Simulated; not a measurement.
**LuAg (CsCl-type structure)**

Method: PBE, scalar-relativistic; no spin polarisation; PAW, 420 eV, Γ-centred 10×10×10 mesh, 0.05 eV Gaussian smearing. The datasets are the program's generated set soft_2.

```
Lu Ag
1.0
     3.56743    0.00000    0.00000
     0.00000    3.56743    0.00000
     0.00000    0.00000    3.56743
Lu Ag
1 1
Direct
  0.00000 0.00000 0.00000
  0.50000 0.50000 0.50000
```

The start was a prototype's sites filled with these elements, not a measured cell.

The cell has space group Pm-3m (read at 0.01 Å). In it the stress is 0.01, 0.01, 0.01, 0.00, 0.00, 0.00 GPa and the largest force component 0.000 eV/Å. Each change below starts from this cell, without further relaxation. Stress is in GPa, positive in compression, in the order xx, yy, zz, yz, xz, xy; energies are counted from the cell above and are free energies with the smearing's entropy, which match forces and stress in a metal.

Task: What happens when atom 1 (Lu) is moved by 0.08 Å along y?

Result: The energy changes by 8.6 meV per cell, and the force on it along the shift is -0.216 eV/Å (−F/u = 2.70 eV/Å²). Stress: 0.15, 0.06, 0.15, 0.00, 0.00, 0.00.
```
atom  Fx (eV/Å)      Fy     Fz
 Lu1      0.000  -0.216  0.000
 Ag2      0.000   0.217  0.000
```
In a harmonic crystal the energy would rise by −½F·u = ½ × 2.70 × 0.08² eV = 8.7 meV, which matches.

Task: What happens when atom 1 (Lu) is moved by 0.02 Å along z?

Result: The energy changes by 0.5 meV per cell, and the force on it along the shift is -0.054 eV/Å (−F/u = 2.70 eV/Å²). Stress: 0.01, 0.01, 0.01, 0.00, 0.00, 0.00.
```
atom  Fx (eV/Å)     Fy      Fz
 Lu1      0.000  0.000  -0.054
 Ag2      0.000  0.000   0.054
```

Task: What stress follows from an engineering strain of -1 % in zz, atoms carried along?

Result: 0.56, 0.56, 1.20, 0.00, 0.00, 0.00 GPa; the energy changes by 1.6 meV per cell.
The change of the stress over the strain gives a clamped-atom stiffness of about 120 GPa for this component, a secant value that lies under the elastic constant in tension and over it in compression, by several per cent for each per cent of strain.
In a harmonic crystal the energy would rise by V(½Cε² − σ₀ε), with σ₀ the stress of the unstrained cell, = 1.7 meV, close to the run's value; the rest has the sign of the anharmonic part, which a secant stiffness overstates.

Task: What stress follows from an engineering strain of 2 % in xy, atoms carried along?

Result: 0.05, 0.05, 0.01, 0.00, 0.00, -0.79 GPa; the energy changes by 2.3 meV per cell.
The change of the stress over the strain gives a clamped-atom stiffness of about 40 GPa for this component.
In a harmonic crystal the energy would rise by V(½Cε² − σ₀ε), with σ₀ the stress of the unstrained cell, = 2.2 meV, close to the run's value; the rest is anharmonic or numerical.

Task: All atoms and the cell are disturbed at random:
```
CELL_PARAMETERS angstrom
3.56718 -0.02516 -0.00536
-0.02516 3.62340 -0.00359
-0.00536 -0.00359 3.51195
ATOMIC_POSITIONS crystal
Lu 0.00456 0.00753 0.00285
Ag 0.49544 0.49247 0.49715
```
Give the energy change, the stress and the forces.

Result: 11.6 meV per cell; stress 0.07, -0.80, 1.21, 0.15, 0.15, 0.62 GPa.
| atom | Fx (eV/Å) | Fy | Fz |
| --- | --- | --- | --- |
| Lu1 | -0.099 | -0.156 | -0.057 |
| Ag2 | 0.099 | 0.156 | 0.057 |

Task: All atoms and the cell are disturbed at random:
```
CELL_PARAMETERS angstrom
3.57461 0.00854 0.02356
0.00854 3.56122 0.03107
0.02356 0.03107 3.59807
ATOMIC_POSITIONS crystal
Lu 0.00298 0.01879 0.99460
Ag 0.49702 0.48121 0.50540
```
Give the energy change, the stress and the forces.

Result: 31.0 meV per cell; stress -0.13, -0.11, -0.46, -0.90, -0.58, -0.05 GPa.
| atom | Fx (eV/Å) | Fy | Fz |
| --- | --- | --- | --- |
| Lu1 | -0.059 | -0.360 | 0.138 |
| Ag2 | 0.059 | 0.360 | -0.138 |

Spin–orbit coupling, which matters for such heavy elements, is left out.

Time and hardware: 7 timed runs behind this (PBE single point; inputs of 2 atoms) needed 4.8 to 34 s of wall time each (median 11 s), on 2 threads of Arm Neoverse V1. Launch command: `dft run input.yaml --threads 2 --pin off --max-ram 2662MiB --backend cpu --events-out ev --progress --plain --runs-dir out`. The hosts were shared, and the program was a development build.
